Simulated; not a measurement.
Crystal: TePt.

```
Pt Te
1.0
     0.00000    3.24504    3.24504
     3.24504    0.00000    3.24504
     3.24504    3.24504    0.00000
Pt Te
1 1
Cartesian
  0.0000 0.0000 0.0000
  1.6225 1.6225 1.6225
```

Measurements of this composition are mostly on another form, of space group No. 166.

- Program: an electronic-structure code
- Task: relaxation of cell and atoms
- Functional: HSEsol
- Potentials or basis: built-in PAW
- Cutoff: 420 eV (not typed: the program's choice for these potentials)
- k mesh: 4 × 4 × 4
- Occupations: fermi-dirac, width 0.05 eV
- Spin: no spin polarisation

At the start: volume 34.17 Å³/atom.

**Question.** Where does the relaxation end?

**Answer.** It ends after 6 steps and the volume is 25.76 Å³/atom (-24.6 %); space group F-43m (No. 216, to 0.05 Å).

The path:
```
step  energy change (eV)  largest force (eV/Å)  volume (Å³)
   1              0.0000                0.0000        68.34
   2             -0.7345                0.0000        58.83
   3             -0.9839                0.0000        50.24
   4             -0.9933                0.0000        52.02
   5             -0.9951                0.0000        51.53
   6             -0.9917                0.0000        51.53
```

Final structure:
```
Pt Te
1.0
     0.00000    2.95345    2.95345
     2.95345    0.00000    2.95345
     2.95345    2.95345    0.00000
Pt Te
1 1
Direct
  0.00000 0.00000 0.00000
  0.25000 0.25000 0.25000
```

Caveat: the k mesh is coarse (spacing up to 0.42 Å⁻¹), so the values aren't converged, least of all with exact exchange; the volume moved by over 15 %; the plane-wave basis is chosen anew once the cell has moved, so the energies of steps on either side of that aren't comparable; the PAW data sets come from PBE, with cores solved anew for the run's functional, which leaves a small shift of forces and pressure.

Time and hardware: the HSEsol cell relaxation behind this (2 atoms in its input) took 63 s of wall time on one NVIDIA H100 GPU, with 2 threads of AMD EPYC 7R13 (Zen 3). The host was shared with other jobs. The program was a development build.
